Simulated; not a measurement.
Input

```yaml
crystal:
  lattice:
    - [-2.5895969402, 2.5925163914, 1.4299762707]
    - [2.5925163914, -2.5895969402, 1.4299762707]
    - [2.6045385251, 2.6045385251, -1.4246292904]
  atoms:
    - { symbol: Ge, position: [0.9999201564, 7.98436e-05, 0.0] }
    - { symbol: Ge, position: [0.7500798436, 0.2499201564, 0.5] }
hamiltonian:
  xc: pbe
  pseudopotentials:
    kind: paw
    paw:
      Ge: "pseudopotentials/Ge.paw"
basis:
  ecutwfc: 420
  fft_grid_basis: typed
kpoints:
  mp_grid: { grid: [14, 14, 10], shift: [0, 0, 0] }
magnetization:
  spin_polarized: false
scf:
  occupations: { method: fermi_dirac, width: 0.1 }
  lower_state_search: "off"
output:
  stress: true
```

Terminal output

```
Engine: dft, x86_64-unknown-linux-gnu
Pseudopotentials: kind: paw
Pseudopotential: Ge, paw, valence charge 14, recommended cutoff 420 eV (normal) 
Functional definition: PBE
  parameter kappa = 0.804
  parameter beta = 0.06672455060314922
  exchange = pbe_x(kappa = kappa, mu = beta*pi^2/3)
  correlation = pbe_c(beta = beta)
Crystal: 2 atoms, lattice volume = 38.622 Å³
Basis set: ecut = 420 eV, 765 PW (Γ)
Bands: 18, of which v1, the nominal top of the filled ones, is band 14 counted from 1 (13 counted from 0)
Symmetry: 4 space group operations
Space group: C2/c (ITA 15), of the structure as read, at distance tolerance 3.4e-5 Å
k-points: 534 of 1960
Non-local potential: Ge, projectors of the file, l = 0: 2, l = 1: 2, l = 2: 3, l = 3: 1
PAW form: soft (Blöchl's): semilocal exchange-correlation on the pseudo side does not see the compensation charge
PAW one-centre angular grid: Ge, 590 points (default); XC on 64 Gauss nodes
Initial density: superposition of atomic densities (neutral atoms: chi_scale 0, normalization atom), corrected by the library's trained network
Initial wavefunctions: pseudopotential atomic-orbital guess
Functional: x = pbe(κ = 0.804, μ = 0.2195149727645171), c = pbe(β = 0.06672455060314922)
SCF iter   1: F=—  HF=-8589.518983 eV  |F-HF|=—  |Δ(HF+E_count)|=         —  Δρ=1.39e-3  dr2=5.01e-4  ethr=1.77e-3  ⟨swp⟩=5.1  Hψ=39323  notcnv=0
SCF iter   2: F=—  HF=-8589.518608 eV  |F-HF|=—  |Δ(HF+E_count)|=   3.74e-4  Δρ=8.58e-4  dr2=2.02e-4  ethr=1.79e-6  ⟨swp⟩=3.0  Hψ=23027  notcnv=0
SCF iter   3: F=—  HF=-8589.518720 eV  |F-HF|=—  |Δ(HF+E_count)|=   1.12e-4  Δρ=3.56e-4  dr2=2.45e-5  ethr=7.22e-7  ⟨swp⟩=2.0  Hψ=17109  notcnv=0
SCF iter   4: F=—  HF=-8589.518680 eV  |F-HF|=—  |Δ(HF+E_count)|=   3.99e-5  Δρ=1.26e-4  dr2=3.21e-6  ethr=8.77e-8  ⟨swp⟩=2.0  Hψ=16412  notcnv=0
SCF iter   5: F=—  HF=-8589.518677 eV  |F-HF|=—  |Δ(HF+E_count)|=   2.81e-6  Δρ=3.41e-5  dr2=3.38e-7  ethr=1.15e-8  ⟨swp⟩=2.0  Hψ=16762  notcnv=0
SCF iter   6: F=-8589.518678 eV  HF=-8589.518678 eV  |F-HF|=1.44e-9  |Δ(HF+E_count)|=   2.05e-7  Δρ=4.78e-6  dr2=9.05e-9  ethr=3.57e-10  ⟨swp⟩=4.0  Hψ=29020  notcnv=0
SCF 1 converged in 6 iterations: F = -8589.518678 eV  dr2 = 9.05e-9
SCF converged after 6 iterations
Free energy (F): -8589.518678 eV
Harris-Foulkes:  -8589.518678 eV  (|F-HF|=1.44e-9)
Internal energy: -8589.490103 eV  (E = F + TS)
E sigma→0 (E₀):  -8589.504390 eV
Entropy (-TS):   -0.028575 eV (-14.287 meV/atom)
Fermi energy:    10.535873 eV
--- Per-component energies (eV) ---
  E_band       = -238.030014
  E_kinetic    = 220.859057
  E_local      = -4354.827644  (includes V_loc(G=0)·N_el)
  E_nonlocal   = 832.530375
  E_hartree    = 1904.817393
  E_xc         = -150.980316
  E_vxc        = -128.889052  (∫ρ·V_xc dr)
  E_paw        = -4035.139294  (= ΣΔE_a)
  E_vpaw       = -617.342817  (= ΣTr[D̂ρ^β])
  E_aug_tail   = 0.000679  (compensation charges beyond the density's cutoff)
  E_ewald      = -3006.750352
  E_smearing   = -0.028575  (= −TS)
  E_closure    = 0.000000  (closes the sum)
  Σ components = -8589.518678   (vs F -8589.518678, Δ=0.00e0)
--- Stress (GPa, compression-positive) ---
       -0.165721      -0.372123      -0.013628
       -0.372123      -0.165721      -0.013628
       -0.013628      -0.013628       0.295629
  P = ⅓ Tr σ = -0.0119 GPa (-0.119 kbar)
```

Command:

```sh
dft run input.yaml --threads 1 --pin off --max-ram 3584MiB --backend cpu --events-out ev --progress --plain --runs-dir out
```

On 1 thread of Intel(R) Xeon(R) Platinum 8259CL CPU @ 2.50GHz (Skylake/Cascade Lake) (shared host) this took about 34 s of wall time and 30 s of CPU time.
